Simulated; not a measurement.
Input

```yaml
crystal:
  lattice:
    - [2.7545931095, 0.0, 0.0]
    - [0.0, 2.7545931095, 0.0]
    - [0.0, 0.0, 2.7545931095]
  atoms:
    - { symbol: Co, position: [0.0, 0.0, 0.0], spin: -1.819 }
    - { symbol: Co, position: [0.5, 0.5, 0.5], spin: -1.819 }
hamiltonian:
  xc: revpbe
  pseudopotentials:
    kind: paw
    paw:
      Co: "pseudopotentials/Co.paw"
basis:
  ecutwfc: 420
  fft_grid_basis: typed
kpoints:
  mp_grid: { grid: [13, 13, 13], shift: [0, 0, 0] }
magnetization:
  spin_polarized: true
scf:
  occupations: { method: fermi_dirac, width: 0.05 }
  lower_state_search: "off"
output:
  stress: true
```

and its output:

```
Engine: dft, x86_64-unknown-linux-gnu
Pseudopotentials: kind: paw
Pseudopotential: Co, paw, valence charge 17, recommended cutoff 420 eV (normal) 
Functional definition: revPBE
  parameter kappa = 1.245
  parameter beta = 0.06672455060314922
  exchange = pbe_x(kappa = kappa, mu = beta*pi^2/3)
  correlation = pbe_c(beta = beta)
Crystal: 2 atoms, lattice volume = 20.901 Å³
Basis set: ecut = 420 eV, 437 PW (Γ)
Bands: 23, of which v1, the nominal top of the filled ones, is band 17 counted from 1 (16 counted from 0)
Symmetry: 96 space group operations
Space group: Im-3m (ITA 229), of the structure as read, at distance tolerance 2.8e-5 Å
Magnetic group: BNS 229.140 (UNI 1642), of the structure as read, at distance tolerance 2.8e-5 Å
k-points: 84 of 2197
Non-local potential: Co, projectors of the file, l = 0: 3, l = 1: 2, l = 2: 3, l = 3: 1
PAW form: soft (Blöchl's): semilocal exchange-correlation on the pseudo side does not see the compensation charge
PAW frozen core: Co, regenerated for the run's functional, and the local potential with it (the file was generated under x = pbe(κ = 0.804, μ = 0.2195149727645171), c = pbe(β = 0.06672455060314922))
PAW one-centre angular grid: Co, 590 points (default); XC on 64 Gauss nodes
Initial density: superposition of atomic densities (chi_scale 0.1, normalization cell)
Starting moments: Σ|m| = 3.638 μB on 2 of 2 sites
Initial wavefunctions: pseudopotential atomic-orbital guess
Functional: x = revpbe(κ = 1.245, μ = 0.2195149727645171), c = pbe(β = 0.06672455060314922)
iter 1 solved again at ethr=6.71e-4 eV; its pass at ethr=3.10e-3 eV (dr2=2.28e-1 eV) is discarded
SCF iter   1: F=—  HF=-10258.820654 eV  |F-HF|=—  |Δ(HF+E_count)|=         —  Δρ=5.76e-2 (↑5.76e-2 ↓1.72e-2)  dr2=2.29e-1  dr2_m=2.39e-1  M=-3.379 μB ∫|m|=3.430 μB  β_m=1.00  ethr=6.71e-4  ⟨swp⟩=1.0  Hψ=19682  notcnv=0
SCF iter   2: F=—  HF=-10258.873780 eV  |F-HF|=—  |Δ(HF+E_count)|=   5.31e-2  Δρ=2.13e-2 (↑2.13e-2 ↓6.79e-3)  dr2=5.32e-2  dr2_m=1.95e-2  M=-3.358 μB ∫|m|=3.543 μB  β_m=1.00  ethr=6.71e-4  ⟨swp⟩=2.4  Hψ=6385  notcnv=0
SCF iter   3: F=—  HF=-10258.907913 eV  |F-HF|=—  |Δ(HF+E_count)|=   3.41e-2  Δρ=6.91e-3 (↑6.91e-3 ↓5.44e-3)  dr2=4.78e-3  dr2_m=2.68e-3  M=-3.361 μB ∫|m|=3.592 μB  β_m=1.00  ethr=1.57e-4  ⟨swp⟩=2.7  Hψ=6874  notcnv=0  defer=12
SCF iter   4: F=—  HF=-10258.959067 eV  |F-HF|=—  |Δ(HF+E_count)|=   5.12e-2  Δρ=3.15e-3 (↑1.52e-3 ↓3.15e-3)  dr2=6.32e-4  dr2_m=7.70e-4  M=-3.373 μB ∫|m|=3.622 μB  β_m=1.00  ethr=1.40e-5  ⟨swp⟩=2.0  Hψ=7695  notcnv=0  defer=12
SCF iter   5: F=—  HF=-10258.991211 eV  |F-HF|=—  |Δ(HF+E_count)|=   3.21e-2  Δρ=2.78e-3 (↑9.89e-4 ↓2.78e-3)  dr2=7.39e-4  dr2_m=4.85e-4  M=-3.386 μB ∫|m|=3.643 μB  β_m=1.00  ethr=1.86e-6  ⟨swp⟩=2.0  Hψ=6853  notcnv=0  defer=12
SCF iter   6: F=—  HF=-10259.009084 eV  |F-HF|=—  |Δ(HF+E_count)|=   1.79e-2  Δρ=2.15e-3 (↑1.01e-3 ↓2.15e-3)  dr2=4.05e-4  dr2_m=3.27e-4  M=-3.397 μB ∫|m|=3.660 μB  β_m=1.00  ethr=1.86e-6  ⟨swp⟩=2.0  Hψ=6241  notcnv=0  defer=12
SCF iter   7: F=—  HF=-10259.019933 eV  |F-HF|=—  |Δ(HF+E_count)|=   1.08e-2  Δρ=2.56e-3 (↑6.58e-4 ↓2.56e-3)  dr2=1.03e-3  dr2_m=2.09e-4  M=-3.405 μB ∫|m|=3.672 μB  β_m=1.00  ethr=1.19e-6  ⟨swp⟩=2.0  Hψ=6827  notcnv=0  defer=12
SCF iter   8: F=—  HF=-10259.025170 eV  |F-HF|=—  |Δ(HF+E_count)|=   5.24e-3  Δρ=1.04e-3 (↑9.29e-4 ↓1.04e-3)  dr2=5.98e-6  dr2_m=1.80e-4  M=-3.414 μB ∫|m|=3.684 μB  β_m=0.30  ethr=1.19e-6  ⟨swp⟩=2.0  Hψ=6931  notcnv=0  defer=12
Mixer restart at iter 8: flushing history
spin-set hold released at iteration 8 (site moments contracting): the magnetisation degrees of freedom join the quasi-Newton model from the next iteration; the mixer history was flushed
SCF iter   9: F=—  HF=-10259.028934 eV  |F-HF|=—  |Δ(HF+E_count)|=   3.76e-3  Δρ=1.30e-3 (↑1.30e-3 ↓1.21e-3)  dr2=6.58e-6  dr2_m=2.95e-4  M=-3.420 μB ∫|m|=3.691 μB  β_m=0.64  ethr=1.76e-8  ⟨swp⟩=2.2  Hψ=6918  notcnv=0  defer=12
SCF iter  10: F=—  HF=-10259.033364 eV  |F-HF|=—  |Δ(HF+E_count)|=   4.43e-3  Δρ=1.39e-3 (↑7.17e-4 ↓1.39e-3)  dr2=7.44e-5  dr2_m=1.95e-4  M=-3.439 μB ∫|m|=3.718 μB  β_m=0.82  ethr=1.76e-8  ⟨swp⟩=3.0  Hψ=9461  notcnv=0  defer=12
SCF iter  11: F=—  HF=-10259.033674 eV  |F-HF|=—  |Δ(HF+E_count)|=   3.10e-4  Δρ=2.04e-3 (↑2.04e-3 ↓1.23e-3)  dr2=1.16e-3  dr2_m=3.75e-5  M=-3.446 μB ∫|m|=3.725 μB  β_m=0.58  ethr=1.76e-8  ⟨swp⟩=3.1  Hψ=8893  notcnv=0  defer=12  recentre
SCF iter  12: F=—  HF=-10259.033409 eV  |F-HF|=—  |Δ(HF+E_count)|=   2.65e-4  Δρ=5.10e-5 (↑5.10e-5 ↓5.04e-5)  dr2=9.43e-8  dr2_m=4.20e-7  M=-3.444 μB ∫|m|=3.724 μB  β_m=0.78  ethr=1.76e-8  ⟨swp⟩=3.0  Hψ=8500  notcnv=0  defer=12
SCF iter  13: F=-10259.033410 eV  HF=-10259.033410 eV  |F-HF|=5.38e-8  |Δ(HF+E_count)|=   6.15e-7  Δρ=1.82e-5 (↑1.82e-5 ↓1.14e-5)  dr2=5.90e-9  dr2_m=3.51e-8  M=-3.444 μB ∫|m|=3.724 μB  ethr=2.77e-10  ⟨swp⟩=4.1  Hψ=12147  notcnv=0
SCF 1 converged in 13 iterations: F = -10259.033410 eV  dr2 = 5.90e-9
SCF converged after 13 iterations
Magnetization: -3.4438 μB (15.2781 up, 18.7219 down)
Absolute magnetization: 3.7247 μB (∫|ρ↑−ρ↓|, with the PAW one-centre terms)
Spin contamination: 0.0551 ħ² per cell (⟨S²⟩ above its minimum at these occupations)
Per-site moments (μB) at R_I (Å): [(-1.7871023291976689, 0.9840383890905852), (-1.787102329197669, 0.9840383890905852)]
Free energy (F): -10259.033410 eV
Harris-Foulkes:  -10259.033410 eV  (|F-HF|=5.38e-8)
Internal energy: -10259.009155 eV  (E = F + TS)
E sigma→0 (E₀):  -10259.021282 eV
Entropy (-TS):   -0.024255 eV (-12.128 meV/atom)
Fermi energy:    20.045516 eV
--- Per-component energies (eV) ---
  E_band       = -458.817363
  E_kinetic    = 908.832389
  E_local      = -5554.635792  (includes V_loc(G=0)·N_el)
  E_nonlocal   = 907.853037
  E_hartree    = 2333.811216
  E_xc         = -319.103246
  E_vxc        = -411.404376  (∫ρ·V_xc dr)
  E_paw        = -3037.734413  (= ΣΔE_a)
  E_vpaw       = -977.087125  (= ΣTr[D̂ρ^β])
  E_aug_tail   = 0.000217  (compensation charges beyond the density's cutoff)
  E_ewald      = -5497.966653
  E_core_change = -0.065908  (= ΣΔE_core)
  E_smearing   = -0.024255  (= −TS)
  E_closure    = 0.000000  (closes the sum)
  Σ components = -10259.033410   (vs F -10259.033410, Δ=0.00e0)
--- Stress (GPa, compression-positive) ---
       18.668796      -0.000000       0.000000
       -0.000000      18.668796      -0.000000
        0.000000       0.000000      18.668796
  P = ⅓ Tr σ = 18.6688 GPa (186.688 kbar)
```

Command:

```sh
dft run input.yaml --threads 2 --pin off --max-ram 5120MiB --backend cpu --events-out ev --progress --plain --runs-dir out
```

On 2 threads of Intel(R) Xeon(R) Platinum 8559C (Emerald Rapids) (shared host) this took about 2.2 s of wall time and 3.9 s of CPU time.
